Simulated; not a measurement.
# RuS2: what the functional changes

Aim: hold the geometry of RuS2 and change the functional (LDA, PBEsol, r²SCAN), with LAPW and PAW, to see how pressure and electronic structure move. Some runs scale the volume too.

Program: an electronic-structure code. Level of theory: DFT, scalar-relativistic, functionals as named in each step. These are calculated values, not measurements.

1 further run of the same task is left out (set aside as unsound or not needed).

### 1 The system as given

Symmetry: P-3m1, No. 164, trigonal system. The conventional cell has a = 3.443 Å, b = 3.443 Å, c = 5.113 Å, α = 90.00°, β = 90.00°, γ = 120.00°. Around Ru (site symmetry -3m) lie 6 S at 2.37 Å. S (site symmetry 3m) is surrounded by 3 Ru at 2.37 Å.

Coordinates:

```
CELL_PARAMETERS angstrom
3.44279 0.00000 0.00000
-1.72139 2.98154 0.00000
0.00000 0.00000 5.11340
ATOMIC_POSITIONS crystal
Ru 0.00000 0.00000 0.00000
S 0.33333 0.66667 0.25361
S 0.66667 0.33333 0.74639
```

Atoms are numbered in the order of the input: Ru1, S2, S3.

### 2 LDA, LAPW

Input file input.yaml:

```yaml
crystal:
  lattice:
    - [3.4427884332, 0.0, 0.0]
    - [-1.7213942166, 2.981542243, 0.0]
    - [0.0, 0.0, 5.1133983325]
  atoms:
    - { symbol: Ru, position: [0.0, 0.0, 0.0] }
    - { symbol: S, position: [0.3333333333, 0.6666666667, 0.2536057355] }
    - { symbol: S, position: [0.6666666667, 0.3333333333, 0.7463942645] }
kpoints:
  mp_grid: { grid: [12, 12, 7] }
  band_path:
    path:
      - [0.0, 0.0, 0.0]
      - [0.5, 0.0, 0.0]
      - [0.3333333333, 0.3333333333, 0.0]
      - [0.0, 0.0, 0.0]
      - [0.0, 0.0, 0.5]
      - [0.5, 0.0, 0.5]
      - [0.3333333333, 0.3333333333, 0.5]
      - [0.0, 0.0, 0.5]
      - [0.5, 0.0, 0.5]
    npoints: 5
scf:
  occupations: { method: fermi_dirac, width: 0.05 }
hamiltonian:
  xc: lda
  pseudopotentials: { kind: all_electron, lapw: { basis_error: 0.001 } }
output:
  forces: true
  stress: true
  eigenvalues: true
```

Run with:

```
$ dft run input.yaml --threads 1 --pin off --max-ram 4096MiB --backend cpu --events-out ev --progress --plain --runs-dir out
```

The program printed, shortened:

```text
LAPW: plane waves up to 8.548 Å⁻¹, error target 1.0e-3 eV per atom; small_component_spin mean_spin; S in spheres of 1.044 Å, 14 of its electrons in bands, Dirac shells []; Ru in spheres of 1.330 Å, 26 of its electrons in bands, Dirac shells []
[...]
Pseudopotentials: kind: all_electron
Pseudopotential: Ru, LAPW, valence charge 26, Koelling and Harmon's equation, gaussian nucleus
Pseudopotential: S, LAPW, valence charge 14, Koelling and Harmon's equation, gaussian nucleus
Functional definition: SPW92
[...]
Crystal: 3 atoms, lattice volume = 52.488 Å³
Basis set: ecut = 278.3600111830519 eV, 577 PW (Γ), exchange–correlation at level 2
Bands: 33, of which v1, the nominal top of the filled ones, is band 27 counted from 1 (26 counted from 0)
Symmetry: 12 space group operations
Space group: P-3m1 (ITA 164), of the structure as read, at distance tolerance 3.7e-5 Å
k-points: 112 of 1008
[...]
SCF iter   1: F=—  HF=-144837.101450 eV  |F-HF|=—  |Δ(HF+E_count)|=         —  Δρ=5.47e-2  dr2=2.21e0  ethr=4.08e-3  ⟨swp⟩=2.0  Hψ=25096  notcnv=0
[...]
the basis was enlarged: its passes take 5.0 MiB over the memory plan, 1 of 1 planned eigensolver slots
[...]
SCF iter   8: F=-144836.119015 eV  HF=-144836.119015 eV  |F-HF|=1.98e-8  |Δ(HF+E_count)|=   3.83e-7  Δρ=9.61e-6  dr2=3.65e-8  ethr=1.51e-9  ⟨swp⟩=2.1  Hψ=10282  notcnv=0
[...]
NSCF: frozen V_eff on 41 k-points
SCF converged after 8 iterations
Free energy (F): -144836.119015 eV
[...]
E sigma→0 (E₀):  -144836.100391 eV
Entropy (-TS):   -0.037249 eV (-12.416 meV/atom)
Fermi energy:    11.510501 eV
[...]
--- Forces (eV/Å), atoms counted from 1 ---
  atom   1  Ru     0.00000000     0.00000000     0.00000000
  atom   2  S     -0.00000000     0.00000000    -0.39027285
  atom   3  S      0.00000000     0.00000000     0.39027285
[...]
--- Stress (GPa, compression-positive) ---
       -8.214224      -0.000000      -0.000000
       -0.000000      -8.214224       0.000000
       -0.000000       0.000000      -7.953157
  P = ⅓ Tr σ = -8.1272 GPa (-81.272 kbar)
--- Band table (eV; the first three rows and the last of 112) ---
[...]
```

It took 34 s on 1 thread of Intel Xeon Platinum 8488C (Sapphire Rapids), shared host; peak memory 0.65 GiB.

Read from it: pressure -8.13 GPa; no gap; largest force 0.390 eV/Å.

### 3 LDA, PAW

input.yaml, as its differences from that of step 2:

```diff
@@ -27,3 +27,3 @@
   xc: lda
-  pseudopotentials: { kind: all_electron, lapw: { basis_error: 0.001 } }
+  pseudopotentials: { kind: paw }
 output:
@@ -32 +32,6 @@
   eigenvalues: true
+  efg: { contact_densities: true }
+  write_density: true
+  write_potential: true
+  elf: true
+  volumetric_format: npy
```

Run with:

```
$ dft run input.yaml --threads 1 --pin off --max-ram 4096MiB --backend cpu --events-out ev --progress --plain --runs-dir out
```

The program printed:

```text
Ru: output.efg is read without spin–orbit coupling, which moves field gradients at and beside such atoms by some per cent and up to a factor of two; PAW files take it under magnetization.noncollinear and magnetization.spin_orbit
Engine: dft
Pseudopotentials: kind: paw
Pseudopotential: Ru, paw, valence charge 16, recommended cutoff 420 eV (normal)
Pseudopotential: S, paw, valence charge 6, recommended cutoff 420 eV (normal)
[... 1 set-up line as earlier in the session ...]
  exchange = slater_x
  correlation = pw_c
Crystal: 3 atoms, lattice volume = 52.488 Å³
Basis set: ecut = 420 eV, 1037 PW (Γ)
Bands: 18, of which v1, the nominal top of the filled ones, is band 14 counted from 1 (13 counted from 0)
[... 2 set-up lines as earlier in the session ...]
k-points: 112 of 1008
Non-local potential: Ru, projectors of the file, l = 0: 3, l = 1: 2, l = 2: 2, l = 3: 1
Non-local potential: S, projectors of the file, l = 0: 2, l = 1: 2, l = 2: 2
PAW form: soft (Blöchl's): semilocal exchange-correlation on the pseudo side does not see the compensation charge
PAW frozen core: Ru, regenerated for the run's functional, and the local potential with it (the file was generated under x = pbe(κ = 0.804, μ = 0.2195149727645171), c = pbe(β = 0.06672455060314922))
PAW frozen core: S, regenerated for the run's functional, and the local potential with it (the file was generated under x = pbe(κ = 0.804, μ = 0.2195149727645171), c = pbe(β = 0.06672455060314922))
PAW one-centre angular grid: Ru, 590 points (default); XC on 64 Gauss nodes
PAW one-centre angular grid: S, 110 points (default); XC on 64 Gauss nodes
Initial density: superposition of atomic densities (neutral atoms: chi_scale 0, normalization atom), corrected by the library's trained network
Initial wavefunctions: pseudopotential atomic-orbital guess
Functional: x = slater, c = lda
SCF iter   1: F=—  HF=-7498.101073 eV  |F-HF|=—  |Δ(HF+E_count)|=         —  Δρ=7.51e-3  dr2=5.13e-2  ethr=1.77e-3  ⟨swp⟩=5.2  Hψ=10206  notcnv=0
preconditioner: auto → Kerker (q_TF=auto, 2.457 Å⁻¹)  [metal: Δε(μ)=0.004 eV  Ē_g=8.219 eV  σ=0.050 eV  W_gap=0.02  n_scr=20 (ndim 8)  ℏωp=22.9 eV  f_vac=0.007  D(μ)=4.57/eV (n_scr^D=54)]
SCF iter   2: F=—  HF=-7498.096852 eV  |F-HF|=—  |Δ(HF+E_count)|=   4.22e-3  Δρ=4.49e-3  dr2=1.99e-2  ethr=1.83e-4  ⟨swp⟩=1.0  Hψ=2912  notcnv=0
SCF iter   3: F=—  HF=-7498.094047 eV  |F-HF|=—  |Δ(HF+E_count)|=   2.81e-3  Δρ=5.78e-4  dr2=1.18e-4  ethr=7.10e-5  ⟨swp⟩=1.9  Hψ=2766  notcnv=0
SCF iter   4: F=—  HF=-7498.094029 eV  |F-HF|=—  |Δ(HF+E_count)|=   1.77e-5  Δρ=1.50e-4  dr2=2.34e-5  ethr=4.23e-7  ⟨swp⟩=2.6  Hψ=3582  notcnv=0
SCF iter   5: F=—  HF=-7498.094026 eV  |F-HF|=—  |Δ(HF+E_count)|=   3.01e-6  Δρ=4.75e-5  dr2=1.58e-6  ethr=8.36e-8  ⟨swp⟩=1.7  Hψ=2598  notcnv=0
SCF iter   6: F=—  HF=-7498.094026 eV  |F-HF|=—  |Δ(HF+E_count)|=   1.64e-7  Δρ=1.31e-5  dr2=1.94e-7  ethr=5.64e-9  ⟨swp⟩=2.6  Hψ=2973  notcnv=0
SCF iter   7: F=-7498.094026 eV  HF=-7498.094026 eV  |F-HF|=1.06e-9  |Δ(HF+E_count)|=   3.25e-8  Δρ=2.90e-6  dr2=5.70e-9  ethr=3.57e-10  ⟨swp⟩=8.8  Hψ=13398  notcnv=0
SCF 1 converged in 7 iterations: F = -7498.094026 eV  dr2 = 5.70e-9
NSCF: frozen V_eff on 41 k-points
SCF converged after 7 iterations
Free energy (F): -7498.094026 eV
Harris-Foulkes:  -7498.094026 eV  (|F-HF|=1.06e-9)
Internal energy: -7498.056791 eV  (E = F + TS)
E sigma→0 (E₀):  -7498.075408 eV
Entropy (-TS):   -0.037234 eV (-12.411 meV/atom)
Fermi energy:    10.274750 eV
--- Per-component energies (eV) ---
  E_band       = -212.926957
  E_kinetic    = 726.558458
  E_local      = -2585.825146  (includes V_loc(G=0)·N_el)
  E_nonlocal   = 409.051041
  E_hartree    = 942.951755
  E_xc         = -380.392355
  E_vxc        = -412.252199  (∫ρ·V_xc dr)
  E_paw        = -4479.332261  (= ΣΔE_a)
  E_vpaw       = -236.361418  (= ΣTr[D̂ρ^β])
  E_aug_tail   = -0.000232  (compensation charges beyond the density's cutoff)
  E_ewald      = -2131.946131
  E_core_change = 0.878080  (= ΣΔE_core)
  E_smearing   = -0.037234  (= −TS)
  E_closure    = 0.000000  (closes the sum)
  Σ components = -7498.094026   (vs F -7498.094026, Δ=0.00e0)
--- Forces (eV/Å), atoms counted from 1 ---
  atom   1  Ru    -0.00000000     0.00000000     0.00000000
  atom   2  S      0.00000000     0.00000000    -0.39392018
  atom   3  S      0.00000000    -0.00000000     0.39392018
  max |Σ_I F_I| component: 1.39e-17 eV/Å
--- Stress (GPa, compression-positive) ---
       -8.264785      -0.000000       0.000000
       -0.000000      -8.264785       0.000000
        0.000000       0.000000      -8.008064
  P = ⅓ Tr σ = -8.1792 GPa (-81.792 kbar)
--- PAW observables at the nuclei: V_zz in 10²¹ V/m², potentials from the cell's mean, atoms counted from 1 ---
  atom   1  Ru V_zz =    -0.877109   η = 0.0000   by run symmetry: allowed
            electrostatic potential = -6791.798268 V   contact ρ = 716467.331715 e/Å³
  atom   2  S  V_zz =    -0.991068   η = 0.0000   by run symmetry: allowed
            electrostatic potential = -1636.199209 V   contact ρ = 19608.586530 e/Å³
  atom   3  S  V_zz =    -0.991068   η = 0.0000   by run symmetry: allowed
            electrostatic potential = -1636.199209 V   contact ρ = 19608.586530 e/Å³
--- Band table (eV; the first three rows and the last of 112) ---
  k-point 0: bands = ["-62.2287", "-32.3184", "-32.2760", "-32.2760", "-4.2796", "-1.7432", "3.9044", "5.4110", "5.4110", "8.5763", "8.5763", "9.8414", "9.9178", "9.9178", "10.6817", "13.1710", "13.1710", "15.5341"]
  k-point 1: bands = ["-62.2287", "-32.3184", "-32.2760", "-32.2760", "-4.2032", "-1.9199", "4.1790", "5.4206", "5.4206", "8.5688", "8.5688", "9.4671", "9.8470", "9.8470", "10.7288", "13.3017", "13.3017", "15.6665"]
  k-point 2: bands = ["-62.2287", "-32.3185", "-32.2760", "-32.2760", "-3.9888", "-2.3372", "4.8761", "5.4425", "5.4425", "8.5533", "8.5533", "8.6242", "9.6973", "9.6973", "10.7691", "13.5980", "13.5980", "16.0536"]
  k-point 111: bands = ["-62.2237", "-32.3272", "-32.3272", "-32.3053", "-2.2091", "-2.2091", "4.8462", "4.8462", "5.7204", "6.8688", "7.1383", "7.1383", "9.1883", "10.1154", "10.1154", "13.4517", "13.4517", "18.4057"]
```

Run time: 5.8 s. Hardware: 1 thread of Intel Xeon Platinum 8488C (Sapphire Rapids), shared host; peak memory 0.47 GiB.

Read from it: pressure -8.18 GPa; no gap; largest force 0.394 eV/Å; Vzz Ru1 -0.88 (η = 0.00), S2 -0.99 (η = 0.00) (10²¹ V/m²).

### 4 LDA, LAPW, volume × 1.04

Input file input.yaml:

```yaml
crystal:
  lattice:
    - [3.4880934764, 0.0, 0.0]
    - [-1.7440467382, 3.0207775614, 0.0]
    - [0.0, 0.0, 5.180687606]
  atoms:
    - { symbol: Ru, position: [0.0, 0.0, 0.0] }
    - { symbol: S, position: [0.3333333333, 0.6666666667, 0.2536057355] }
    - { symbol: S, position: [0.6666666667, 0.3333333333, 0.7463942645] }
kpoints:
  mp_grid: { grid: [12, 12, 7] }
scf:
  occupations: { method: fermi_dirac, width: 0.05 }
hamiltonian:
  xc: lda
  pseudopotentials: { kind: all_electron, lapw: { basis_error: 0.001 } }
output:
  forces: true
  stress: true
  eigenvalues: true
```

Run with:

```
$ dft run input.yaml --threads 1 --pin off --max-ram 4096MiB --backend cpu --events-out ev --progress --plain --runs-dir out
```

The program printed, shortened:

```text
LAPW: plane waves up to 8.420 Å⁻¹, error target 1.0e-3 eV per atom; small_component_spin mean_spin; S in spheres of 1.056 Å, 14 of its electrons in bands, Dirac shells []; Ru in spheres of 1.348 Å, 26 of its electrons in bands, Dirac shells []
[...]
[... 4 set-up lines as earlier in the session ...]
[...]
Crystal: 3 atoms, lattice volume = 54.588 Å³
Basis set: ecut = 270.1309991564664 eV, 577 PW (Γ), exchange–correlation at level 2
Bands: 33, of which v1, the nominal top of the filled ones, is band 27 counted from 1 (26 counted from 0)
[... 1 set-up line as earlier in the session ...]
Space group: P-3m1 (ITA 164), of the structure as read, at distance tolerance 3.8e-5 Å
k-points: 112 of 1008
[...]
the basis was enlarged: its passes take 1.8 MiB over the memory plan, 1 of 1 planned eigensolver slots
[...]
SCF iter   8: F=-144835.983033 eV  HF=-144835.983033 eV  |F-HF|=2.63e-8  |Δ(HF+E_count)|=   4.74e-7  Δρ=1.05e-5  dr2=5.16e-8  ethr=3.08e-9  ⟨swp⟩=2.0  Hψ=10273  notcnv=0
[...]
SCF converged after 8 iterations
Free energy (F): -144835.983033 eV
[...]
E sigma→0 (E₀):  -144835.963291 eV
Entropy (-TS):   -0.039482 eV (-13.161 meV/atom)
Fermi energy:    10.798774 eV
[...]
--- Forces (eV/Å), atoms counted from 1 ---
  atom   1  Ru    -0.00000000     0.00000000     0.00000000
  atom   2  S     -0.00000000    -0.00000000    -0.84210818
  atom   3  S      0.00000000     0.00000000     0.84210818
[...]
--- Stress (GPa, compression-positive) ---
      -12.926272      -0.000000      -0.000000
       -0.000000     -12.926272      -0.000000
       -0.000000      -0.000000     -11.484950
  P = ⅓ Tr σ = -12.4458 GPa (-124.458 kbar)
--- Band table (eV; the first three rows and the last of 112) ---
[...]
```

Wall time 30 s (1 thread of Intel Xeon Platinum 8488C (Sapphire Rapids), shared host); peak memory 0.64 GiB.

In short: pressure -12.45 GPa; no gap; largest force 0.842 eV/Å.

### 5 LDA, PAW, volume × 1.04

input.yaml, as its differences from that of step 4:

```diff
@@ -15,3 +15,3 @@
   xc: lda
-  pseudopotentials: { kind: all_electron, lapw: { basis_error: 0.001 } }
+  pseudopotentials: { kind: paw }
 output:
@@ -20 +20,2 @@
   eigenvalues: true
+  efg: { contact_densities: true }
```

Run with:

```
$ dft run input.yaml --threads 1 --pin off --max-ram 4096MiB --backend cpu --events-out ev --progress --plain --runs-dir out
```

The program printed:

```text
Ru: output.efg is read without spin–orbit coupling, which moves field gradients at and beside such atoms by some per cent and up to a factor of two; PAW files take it under magnetization.noncollinear and magnetization.spin_orbit
[... 7 set-up lines as earlier in the session ...]
Crystal: 3 atoms, lattice volume = 54.588 Å³
Basis set: ecut = 420 eV, 1079 PW (Γ)
Bands: 18, of which v1, the nominal top of the filled ones, is band 14 counted from 1 (13 counted from 0)
[... 2 set-up lines as earlier in the session ...]
k-points: 112 of 1008
[... 10 set-up lines as earlier in the session ...]
SCF iter   1: F=—  HF=-7497.964489 eV  |F-HF|=—  |Δ(HF+E_count)|=         —  Δρ=7.81e-3  dr2=5.58e-2  ethr=1.77e-3  ⟨swp⟩=5.1  Hψ=10147  notcnv=0
preconditioner: auto → Kerker (q_TF=auto, 2.441 Å⁻¹)  [metal: Δε(μ)=0.004 eV  Ē_g=7.986 eV  σ=0.050 eV  W_gap=0.02  n_scr=22 (ndim 8)  ℏωp=22.5 eV  f_vac=0.008  D(μ)=4.85/eV (n_scr^D=54)]
SCF iter   2: F=—  HF=-7497.960241 eV  |F-HF|=—  |Δ(HF+E_count)|=   4.25e-3  Δρ=4.61e-3  dr2=2.11e-2  ethr=1.99e-4  ⟨swp⟩=1.0  Hψ=2912  notcnv=0
SCF iter   3: F=—  HF=-7497.957488 eV  |F-HF|=—  |Δ(HF+E_count)|=   2.75e-3  Δρ=5.50e-4  dr2=1.13e-4  ethr=7.52e-5  ⟨swp⟩=1.2  Hψ=2223  notcnv=0
SCF iter   4: F=—  HF=-7497.957472 eV  |F-HF|=—  |Δ(HF+E_count)|=   1.64e-5  Δρ=1.39e-4  dr2=1.79e-5  ethr=4.04e-7  ⟨swp⟩=2.2  Hψ=3390  notcnv=0
SCF iter   5: F=—  HF=-7497.957470 eV  |F-HF|=—  |Δ(HF+E_count)|=   1.36e-6  Δρ=4.18e-5  dr2=1.21e-6  ethr=6.39e-8  ⟨swp⟩=1.3  Hψ=2354  notcnv=0
SCF iter   6: F=—  HF=-7497.957470 eV  |F-HF|=—  |Δ(HF+E_count)|=   3.10e-8  Δρ=1.09e-5  dr2=1.04e-7  ethr=3.57e-10  ⟨swp⟩=6.0  Hψ=9780  notcnv=0
SCF iter   7: F=-7497.957470 eV  HF=-7497.957470 eV  |F-HF|=6.65e-10  |Δ(HF+E_count)|=   4.66e-9  Δρ=1.98e-6  dr2=2.69e-9  ethr=3.57e-10  ⟨swp⟩=4.1  Hψ=6640  notcnv=0
SCF 1 converged in 7 iterations: F = -7497.957470 eV  dr2 = 2.69e-9
SCF converged after 7 iterations
Free energy (F): -7497.957470 eV
Harris-Foulkes:  -7497.957470 eV  (|F-HF|=6.65e-10)
Internal energy: -7497.918002 eV  (E = F + TS)
E sigma→0 (E₀):  -7497.937736 eV
Entropy (-TS):   -0.039468 eV (-13.156 meV/atom)
Fermi energy:    9.610298 eV
--- Per-component energies (eV) ---
  E_band       = -228.153002
  E_kinetic    = 723.616020
  E_local      = -2623.649121  (includes V_loc(G=0)·N_el)
  E_nonlocal   = 408.926443
  E_hartree    = 954.898291
  E_xc         = -379.151717
  E_vxc        = -410.638331  (∫ρ·V_xc dr)
  E_paw        = -4479.180387  (= ΣΔE_a)
  E_vpaw       = -236.203767  (= ΣTr[D̂ρ^β])
  E_aug_tail   = -0.000226  (compensation charges beyond the density's cutoff)
  E_ewald      = -2104.255385
  E_core_change = 0.878080  (= ΣΔE_core)
  E_smearing   = -0.039468  (= −TS)
  E_closure    = -0.000000  (closes the sum)
  Σ components = -7497.957470   (vs F -7497.957470, Δ=0.00e0)
--- Forces (eV/Å), atoms counted from 1 ---
  atom   1  Ru     0.00000000     0.00000000     0.00000000
  atom   2  S      0.00000000    -0.00000000    -0.84507519
  atom   3  S      0.00000000     0.00000000     0.84507519
  max |Σ_I F_I| component: 2.22e-16 eV/Å
--- Stress (GPa, compression-positive) ---
      -12.966973      -0.000000       0.000000
       -0.000000     -12.966973      -0.000000
       -0.000000      -0.000000     -11.530335
  P = ⅓ Tr σ = -12.4881 GPa (-124.881 kbar)
--- PAW observables at the nuclei: V_zz in 10²¹ V/m², potentials from the cell's mean, atoms counted from 1 ---
  atom   1  Ru V_zz =    -0.724808   η = 0.0000   by run symmetry: allowed
            electrostatic potential = -6791.047864 V   contact ρ = 716464.706291 e/Å³
  atom   2  S  V_zz =    -1.027926   η = 0.0000   by run symmetry: allowed
            electrostatic potential = -1635.495736 V   contact ρ = 19608.930450 e/Å³
  atom   3  S  V_zz =    -1.027926   η = 0.0000   by run symmetry: allowed
            electrostatic potential = -1635.495736 V   contact ρ = 19608.930450 e/Å³
--- Band table (eV; the first three rows and the last of 112) ---
  k-point 0: bands = ["-62.8540", "-32.9275", "-32.8896", "-32.8896", "-4.6598", "-2.3096", "3.5359", "4.9826", "4.9826", "8.0347", "8.0347", "9.2143", "9.2525", "9.2525", "9.9935", "12.3926", "12.3926", "14.9004"]
  k-point 1: bands = ["-62.8540", "-32.9275", "-32.8896", "-32.8896", "-4.5876", "-2.4683", "3.7909", "4.9921", "4.9921", "8.0279", "8.0279", "8.8633", "9.1859", "9.1859", "10.0173", "12.5124", "12.5124", "15.0322"]
  k-point 2: bands = ["-62.8540", "-32.9275", "-32.8896", "-32.8896", "-4.3849", "-2.8484", "4.4453", "5.0136", "5.0136", "8.0141", "8.0141", "8.0523", "9.0448", "9.0448", "10.0351", "12.7825", "12.7825", "15.4077"]
  k-point 111: bands = ["-62.8500", "-32.9323", "-32.9323", "-32.9167", "-2.7258", "-2.7258", "4.4436", "4.4436", "5.2325", "6.3591", "6.5936", "6.5936", "8.6043", "9.4709", "9.4709", "12.6486", "12.6486", "17.7230"]
```

It took 4.8 s on 1 thread of Intel Xeon Platinum 8488C (Sapphire Rapids), shared host; peak memory 0.47 GiB.

In short: pressure -12.49 GPa; no gap; largest force 0.845 eV/Å; Vzz Ru1 -0.72 (η = 0.00), S2 -1.03 (η = 0.00) (10²¹ V/m²).

### 6 PBEsol, LAPW

Input file input.yaml:

```yaml
crystal:
  lattice:
    - [3.4427884332, 0.0, 0.0]
    - [-1.7213942166, 2.981542243, 0.0]
    - [0.0, 0.0, 5.1133983325]
  atoms:
    - { symbol: Ru, position: [0.0, 0.0, 0.0] }
    - { symbol: S, position: [0.3333333333, 0.6666666667, 0.2536057355] }
    - { symbol: S, position: [0.6666666667, 0.3333333333, 0.7463942645] }
kpoints:
  mp_grid: { grid: [12, 12, 7] }
  band_path:
    path:
      - [0.0, 0.0, 0.0]
      - [0.5, 0.0, 0.0]
      - [0.3333333333, 0.3333333333, 0.0]
      - [0.0, 0.0, 0.0]
      - [0.0, 0.0, 0.5]
      - [0.5, 0.0, 0.5]
      - [0.3333333333, 0.3333333333, 0.5]
      - [0.0, 0.0, 0.5]
      - [0.5, 0.0, 0.5]
    npoints: 5
scf:
  occupations: { method: fermi_dirac, width: 0.05 }
hamiltonian:
  xc: pbesol
  pseudopotentials: { kind: all_electron, lapw: { basis_error: 0.001 } }
output:
  forces: true
  stress: true
  eigenvalues: true
```

Run with:

```
$ dft run input.yaml --threads 1 --pin off --max-ram 4096MiB --backend cpu --events-out ev --progress --plain --runs-dir out
```

The program printed, shortened:

```text
LAPW: plane waves up to 8.544 Å⁻¹, error target 1.0e-3 eV per atom; small_component_spin mean_spin; S in spheres of 1.042 Å, 14 of its electrons in bands, Dirac shells []; Ru in spheres of 1.331 Å, 26 of its electrons in bands, Dirac shells []
[...]
[... 3 set-up lines as earlier in the session ...]
Functional definition: PBEsol
[...]
Crystal: 3 atoms, lattice volume = 52.488 Å³
Basis set: ecut = 278.1194930702086 eV, 577 PW (Γ), exchange–correlation at level 2
Bands: 33, of which v1, the nominal top of the filled ones, is band 27 counted from 1 (26 counted from 0)
[... 2 set-up lines as earlier in the session ...]
k-points: 112 of 1008
[...]
the basis was enlarged: its passes take 5.2 MiB over the memory plan, 1 of 1 planned eigensolver slots
[...]
SCF iter   8: F=-144924.777397 eV  HF=-144924.777397 eV  |F-HF|=4.54e-9  |Δ(HF+E_count)|=   1.97e-7  Δρ=1.14e-5  dr2=4.58e-8  ethr=3.31e-9  ⟨swp⟩=2.5  Hψ=10331  notcnv=0
[...]
NSCF: frozen V_eff on 41 k-points
SCF converged after 8 iterations
Free energy (F): -144924.777397 eV
[...]
E sigma→0 (E₀):  -144924.758772 eV
Entropy (-TS):   -0.037250 eV (-12.417 meV/atom)
Fermi energy:    11.654203 eV
[...]
--- Forces (eV/Å), atoms counted from 1 ---
  atom   1  Ru     0.00000000     0.00000000     0.00000000
  atom   2  S     -0.00000000     0.00000000    -0.23447173
  atom   3  S      0.00000000    -0.00000000     0.23447173
[...]
--- Stress (GPa, compression-positive) ---
       -5.473816      -0.000000      -0.000000
       -0.000000      -5.473816       0.000000
       -0.000000       0.000000      -5.148723
  P = ⅓ Tr σ = -5.3655 GPa (-53.655 kbar)
--- Band table (eV; the first three rows and the last of 112) ---
[...]
```

Run time: 34 s. Hardware: 1 thread of Intel Xeon Platinum 8488C (Sapphire Rapids), shared host; peak memory 0.66 GiB.

Result: pressure -5.37 GPa; no gap; largest force 0.234 eV/Å.

[end of part 1 of 2]
